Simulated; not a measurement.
## SrPt$_{2}$: reading a single point

```xyz
6
Lattice="3.7495 0.0000 0.0000 0.0000 3.7495 0.0000 0.0000 0.0000 7.6499" Properties=species:S:1:pos:R:3 pbc="T T T"
Pt    0.0000    0.0000    0.0000
Pt    1.8748    1.8748    0.0000
Pt    1.8748    0.0000    4.8195
Pt    0.0000    1.8748    2.8305
Sr    1.8748    0.0000    2.0655
Sr    0.0000    1.8748    5.5844
```

Level: PBE, no spin polarisation; 420 eV; 9×9×5 Γ-centred mesh; fermi-dirac occupations (width 0.1 eV); the program, fixed geometry.

- Formation energy: 0.39 eV an atom against the elements' usual phases (free molecules for gases, crystals otherwise, with no correction for O₂ or N₂), so at this geometry it isn't bound against them. Relaxing would lower it.
- Charges: Bader charges in e: Sr +1.14, Pt -0.67 to -0.47. In the mean Sr gives up most and Pt takes most.
- Electronic structure: It is a metal, with about 3.2 states/eV a cell as the mean within 0.25 eV of the Fermi level, mostly Pt d (49 %) and Pt s (39 %).
- Forces: The largest is on Sr5 (and as large on other atoms): 1.11 eV/Å, components (0.00, 0.00, 1.11). It makes 0° with the line to a nearest neighbour, Pt3 at 2.75 Å, pointing towards it.
- Stress: The pressure is 30.7 GPa (compression positive), so with the atoms held at these fractions the cell would first expand; the forces are large, so a full relaxation may end otherwise.

Origin: a known structure type with other elements, at an estimated volume, so it need not be a known compound. Caveats: atoms or cell far from equilibrium.

Run time: the run behind this (6 atoms in its input) took 2.1 min of wall time on one thread (processor not recorded). The program was a development build.
